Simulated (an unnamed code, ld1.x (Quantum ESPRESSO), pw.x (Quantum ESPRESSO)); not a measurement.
**Equation-of-state test of one TM potential (Li (Z = 3))**

| Property | Result |
| --- | --- |
| Element | lithium |
| Generator | ld1.x (Quantum ESPRESSO) 7.5 |
| Type | norm-conserving Troullier–Martins (Kleinman–Bylander form) |
| Functional | PBE |
| Relativity | scalar-relativistic |
| Frozen core | [He] |
| Valence charge | 1 |
| Reference configuration | 2s1 2p0 |
| Partial waves | 2p (bound, empty): rc 5.60 bohr; 3d channel at -0.2 Ry: rc 4.80 bohr; 2s (bound): rc 3.14 bohr |
| Local potential | the s channel |
| Core correction | none |

Atomic tests: cutoffs needed: 6 Ry and 6 Ry (the cutoffs (Ry, on a coarse ladder) from which the occupation-weighted sum of valence levels, in a spherical-Bessel basis at the reference potential, stays within 10 and 1 mRy of its value at 400 Ry); ghost test: no extra level below or beside the all-electron valence levels (p, d, s, f tested) (spherical-Bessel basis up to 400 Ry, 20 bohr box); largest excitation error: +4.7 meV (all-electron minus pseudo) for 2s0.5 2p0, out of 2 test configurations.

Crystal test: fcc Li in pw.x 7.5, no spin, 13³ k-points, Fermi–Dirac smearing 0.01 Ry, cutoffs 35/140 Ry. The reference is all-electron LAPW (unnamed code) with the same functional, mesh and smearing; V0 and B0 come from Birch–Murnaghan fits to the pressures at five volumes. Errors are pseudo minus all-electron; Δ is the rms difference of the E(V) curves that follow from these fits, minima aligned, over ±6 % about the mean V0. Mesh and smearing are coarse, so the numbers serve the comparison and aren't converged zero-temperature values; the lattice is a test structure that the element need not adopt.

All-electron: a0 = 4.329 Å (V0 = 20.28 Å³/atom), B0 = 13.7 GPa.

How far does the potential miss the all-electron equation of state?

mean pressure error (GPa): -2.68. The pressure does not cross zero within the volumes sampled, so no fit is given. The largest radius (5.60 bohr) exceeds half the bond length (2.90 bohr), so the spheres overlap, which is one possible source of error among others. This is a poor potential for the solid. The atomic tests give no hint of an error of this size, and its cause was not traced.

```
V (Å³/atom)  P all-electron (GPa)  P pseudo (GPa)
     19.331                  0.71           -2.44
     19.839                  0.31           -2.58
     20.348                 -0.05           -2.71
     20.857                 -0.37           -2.81
     21.365                 -0.66           -2.90
```

At the middle volume, how do free energy and pressure move when the wave cutoff is lowered (ecutrho kept at four times it)?

| cutoff (Ry) | shift of F (meV/atom) | shift of P (GPa) |
| --- | --- | --- |
| 16 | +0.1 | +0.00 |
| 21 | +0.1 | -0.00 |
| 28 | +0.0 | +0.00 |

Input at the middle volume:

```
&control
  calculation='scf', prefix='x', pseudo_dir='./', outdir='./tmp', tstress=.true., disk_io='none'
/
&system
  ibrav=0, nat=1, ntyp=1, ecutwfc=35, ecutrho=140, nbnd=7,
  occupations='smearing', smearing='fd', degauss=0.01
/
&electrons
  conv_thr=1e-09, mixing_beta=0.4, electron_maxstep=70
/
ATOMIC_SPECIES
Li 1.0 Li.UPF
CELL_PARAMETERS angstrom
  0.00000000 2.16685863 2.16685863
  2.16685863 0.00000000 2.16685863
  2.16685863 2.16685863 0.00000000
ATOMIC_POSITIONS crystal
Li 0.0000 0.0000 0.0000
K_POINTS automatic
13 13 13 0 0 0
```

```bash
pw.x < Li.scf.in > Li.scf.out
```

Lines of the output:

```
Message from routine setup:
     using ibrav=0 with symmetry is DISCOURAGED, use correct ibrav instead
     lattice parameter (alat)  =       5.7909  a.u.
     unit-cell volume          =     137.3151 (a.u.)^3
     number of electrons       =         1.00
     number of Kohn-Sham states=            7
     kinetic-energy cutoff     =      35.0000  Ry
     charge density cutoff     =     140.0000  Ry
     scf convergence threshold =      1.0E-09
     Exchange-correlation= PBE
     number of k points=    84  Fermi-Dirac smearing, width (Ry)=  0.0100
     iteration #  1     ecut=    35.00 Ry     beta= 0.40
     total energy              =      -0.52922252 Ry
     estimated scf accuracy    <       0.00063697 Ry
     iteration #  2     ecut=    35.00 Ry     beta= 0.40
     total energy              =      -0.52961637 Ry
     estimated scf accuracy    <       0.00024036 Ry
     iteration #  3     ecut=    35.00 Ry     beta= 0.40
     total energy              =      -0.52965819 Ry
     estimated scf accuracy    <       0.00000030 Ry
     iteration #  4     ecut=    35.00 Ry     beta= 0.40
     total energy              =      -0.52965888 Ry
     estimated scf accuracy    <       0.00000013 Ry
     iteration #  5     ecut=    35.00 Ry     beta= 0.40
     total energy              =      -0.52965910 Ry
     estimated scf accuracy    <          7.2E-09 Ry
     iteration #  6     ecut=    35.00 Ry     beta= 0.40
     the Fermi energy is     0.2765 ev
!    total energy              =      -0.52965911 Ry
     estimated scf accuracy    <          9.5E-12 Ry
     smearing contrib. (-TS)   =      -0.00241768 Ry
     The total energy is F=E-TS. E is the sum of the following terms:
     one-electron contribution =       0.39203873 Ry
     hartree contribution      =       0.00181064 Ry
     xc contribution           =      -0.36124699 Ry
     ewald contribution        =      -0.55984381 Ry
     convergence has been achieved in   6 iterations
          total   stress  (Ry/bohr**3)                   (kbar)     P=      -27.06
     Message from routine punch:
     Nothing written, as per user request (disk_io='none')
```

The run at the middle volume (84 k-points, 6 iterations) took about 2.5 s on one core of a shared host (Intel(R) Xeon(R) 6975P-C, 192 threads, 378 GiB, load 76).
